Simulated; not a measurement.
Computed with DFT PBE, scalar-relativistic, plane waves, PAW. Settings: cutoff 420 eV, Γ-centred meshes spaced at most about 0.3 Å⁻¹ (2π included), Gaussian smearing. No spin polarisation in the final relaxations.

These are static total energies at zero pressure. All come from trial cells, and lower structures may exist.

**Question.** Order these relaxed structures of Be₃Zn₂O₅ by energy, lowest first, with the energy over the lowest of them.
A.

```
CELL_PARAMETERS angstrom
1.37802 0.79560 11.67008
-1.37802 0.79560 11.67008
0.00000 -1.59120 11.67008
ATOMIC_POSITIONS crystal
Be 0.39308 0.39308 0.39308
Be 0.00000 0.00000 0.00000
Be 0.60692 0.60692 0.60692
Zn 0.20532 0.20532 0.20532
Zn 0.79468 0.79468 0.79468
O 0.50000 0.50000 0.50000
O 0.08829 0.08829 0.08829
O 0.69643 0.69643 0.69643
O 0.30357 0.30357 0.30357
O 0.91171 0.91171 0.91171
```

B.

```
CELL_PARAMETERS angstrom
-1.45874 1.45874 9.51015
1.45874 -1.45874 9.51015
1.45874 1.45874 -9.51015
ATOMIC_POSITIONS crystal
Be 0.58482 0.58482 0.00000
Be 0.41518 0.41518 0.00000
Be 0.00000 0.00000 0.00000
Zn 0.19109 0.19109 0.00000
Zn 0.80891 0.80891 0.00000
O 0.68448 0.68448 0.00000
O 0.31552 0.31552 0.00000
O 0.91548 0.91548 0.00000
O 0.50000 0.50000 0.00000
O 0.08452 0.08452 0.00000
```

**Answer.** B (0 meV/atom), A (11 meV/atom). Forms: B Be and Zn ordered on rock salt sites, I4/mmm; A Be and Zn ordered on rock salt sites, R-3m. Counting O atoms around Be and Zn (those within 1.25 times the shortest such distance or 1.15 times the sum of covalent radii; a plus sign parts nearer from farther groups; a slash parts the counts of unlike sites): B has Be 1+1/2, Zn 5+1; A has Be 6, Zn 6.

Cells relaxed within their symmetry can be saddle points. Some structure types and database cells were kept out of the candidates from the start, so a known form may be missing.

Run times: of two of the runs behind this (PBE cell relaxation; inputs of 10 atoms), the shorter needed 7.7 min of wall time and the longer 13 min, on one thread of Intel Xeon at 2.5 GHz (Skylake/Cascade Lake). Launch command: `dft run input.yaml --threads 1 --pin off --max-ram 2560MiB --backend cpu --events-out ev --progress --plain --runs-dir out`. The hosts were shared, and the program was a development build.
